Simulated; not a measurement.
# ZrH₆O₃F₄: Core-level photoemission

Cell: a COD entry whose atoms were relaxed with PBE, the cell held; a hole's nearest image is 5.9 Å away.

Space group P-1 (No. 2); a = 5.9480, b = 6.6383, c = 7.5720 Å, α = 75.94°, β = 74.94°, γ = 66.93°.

| site | Wyckoff | site symmetry | x | y | z |
| --- | --- | --- | --- | --- | --- |
| Zr1 | 2i | 1 | 0.8846 | 0.8486 | 0.2182 |
| H3 | 2i | 1 | 0.2332 | 0.5470 | 0.4392 |
| H5 | 2i | 1 | 0.1956 | 0.7833 | 0.4811 |
| H7 | 2i | 1 | 0.7405 | 0.5564 | 0.0687 |
| H9 | 2i | 1 | 0.3909 | 0.1577 | 0.3405 |
| H11 | 2i | 1 | 0.5085 | 0.6660 | 0.2287 |
| H13 | 2i | 1 | 0.3586 | 0.0614 | 0.1767 |
| O15 | 2i | 1 | 0.2185 | 0.7017 | 0.3790 |
| O17 | 2i | 1 | 0.4797 | 0.0712 | 0.2380 |
| O19 | 2i | 1 | 0.6796 | 0.6548 | 0.1638 |
| F21 | 2i | 1 | 0.1468 | 0.5920 | 0.1018 |
| F23 | 2i | 1 | 0.7501 | 0.7059 | 0.4781 |
| F25 | 2i | 1 | 0.8359 | 0.0938 | 0.3537 |
| F27 | 2i | 1 | 0.1659 | 0.0055 | 0.0608 |

One atom of each set is listed.

Level of theory: DFT, PBE, plane waves and PAW, scalar-relativistic, 420 eV cutoff, Γ-centred 4×3×3 k-points, fixed occupations.

Each value is a total-energy difference between the cell with one core hole and the ground state (ΔSCF), counted from the top of the valence band. The cell with the hole is spin-polarised, as the shell with the hole is left with one unpaired spin. The periodic images are corrected with the calculated ε∞ = 2.38, 2.39, 2.46.

(1) Give the Zr 3d, O 1s lines of each distinct site.

The program doubts some values: the potential far from the hole hasn't levelled off; the cell is too small to check the potential alignment. Shifts between sites are good to a few tenths of an eV; absolute PBE values can be off by an eV or more, and the 3d and 4f lines of heavy atoms by several eV. Multiplets, satellites and widths aren't calculated.

Hardware: 1 thread of Arm Neoverse V1 (aarch64; 8 cores open to the job, memory cap 3.0 GiB, no GPU), a shared host with a load of 0.3 a core. Wall time 13 min, CPU time 13 min, peak memory 1.1 GiB.

Answers

(1) 

```json
{"line": "Zr 3d", "atom": "1", "first shell": "5 F at 2.01–2.24 Å, 3 O at 2.25–2.35 Å", "E_B (eV)": "179.5", "shift from the lowest of its kind (eV)": "–", "j = l + ½ / j = l − ½ (eV)": "178.5 / 180.9"}
{"line": "O 1s", "atom": "15", "first shell": "2 H at 1.00 Å, angle 106°; also 1 H at 1.77 Å, 1 Zr at 2.35 Å", "E_B (eV)": "529.4", "shift from the lowest of its kind (eV)": "0.14", "j = l + ½ / j = l − ½ (eV)": "–"}
{"line": "O 1s", "atom": "17", "first shell": "2 H at 0.98–0.99 Å, 1 Zr at 2.27 Å", "E_B (eV)": "529.6", "shift from the lowest of its kind (eV)": "0.29", "j = l + ½ / j = l − ½ (eV)": "–"}
{"line": "O 1s", "atom": "19", "first shell": "2 H at 0.99 Å, 1 Zr at 2.25 Å", "E_B (eV)": "529.3", "shift from the lowest of its kind (eV)": "0.00", "j = l + ½ / j = l − ½ (eV)": "–"}
```

For p, d and f shells E_B is the weighted mean of the two lines, whose splitting comes from the free atom's Dirac orbitals.
